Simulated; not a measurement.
## GdB6 in the CaB6-type structure

Computed with an electronic-structure code (plane waves, PAW, 420 eV cutoff): PBE+U (U_eff = 6 eV on Gd 4f), scalar-relativistic, collinear spin, Γ-centred 6×6×6 mesh, 0.05 eV Gaussian smearing; PAW files: the program's generated set soft_2.

```cif
data_structure
_symmetry_space_group_name_H-M 'P 1'
_symmetry_Int_Tables_number 1
_cell_length_a 4.1102
_cell_length_b 4.1102
_cell_length_c 4.1102
_cell_angle_alpha 90.000
_cell_angle_beta 90.000
_cell_angle_gamma 90.000
_cell_volume 69.44
loop_
_atom_site_label
_atom_site_type_symbol
_atom_site_fract_x
_atom_site_fract_y
_atom_site_fract_z
_atom_site_occupancy
Gd1 Gd 0.00000 0.00000 0.00000 1
B1 B 0.19915 0.50000 0.50000 1
B2 B 0.80085 0.50000 0.50000 1
B3 B 0.50000 0.50000 0.19915 1
B4 B 0.50000 0.50000 0.80085 1
B5 B 0.50000 0.19915 0.50000 1
B6 B 0.50000 0.80085 0.50000 1
```

The start was a prototype's sites filled with these elements; the Crystallography Open Database holds the compound in this structure.

| Quantity | Value |
| --- | --- |
| Space group | Pm-3m (No. 221) |
| Volume | 9.92 Å³/atom |
| Band gap | zero (metallic) |
| Density of states at the Fermi level | 0.12 states/(eV·atom) |
| Magnetic state | ferromagnetic (the only order tried) |
| Site spin moments | Gd 7.05 μB |
| Spin moment of the cell | 7.13 μB |
| Bader charges | Gd 1.79; B -0.30 e |
| f electrons (orthogonalised atomic orbitals) | Gd 7.05 |
| Bulk modulus (Birch–Murnaghan) | 172 GPa |
| Pressure derivative B0′ | 3.6 |

**The experiment.** The Crystallography Open Database holds a cell as deposited of cubic GdB6 (space group Pm-3m), temperature not stated (1952): a = 4.112 Å, 9.93 Å³/atom.

**Against experiment.** PBE+U gives 4.110 Å and 9.92 Å³/atom, −0.1 % in volume (−0.0 % in length) from the database's cell. Agreement this close is partly luck: the calculation is for a static lattice, the crystal has zero-point motion and thermal expansion, roughly 0.7 to 1.8 % in volume at 300 K (room temperature assumed) by Grüneisen's rule, γ·3k_BT/(B0·V0) with γ of 1 to 2.5.

No spin–orbit coupling, a notable omission for heavy elements. The run wasn't fully tested for a lower electronic state. Site moments are of spin, integrated over atomic spheres. Only parallel moments were tried, so the real magnetic order may be another.

Time and hardware: 8 of the runs behind this (inputs of 7 atoms) took 6.3 to 18 s of wall time each (median 7.4 s), on 4 threads of Arm Neoverse V1. Launch command: `dft run input.yaml --threads 4 --pin off --max-ram 8192MiB --backend cpu --events-out ev --progress --plain --runs-dir out`. The hosts were shared with other jobs. The program was a development build.
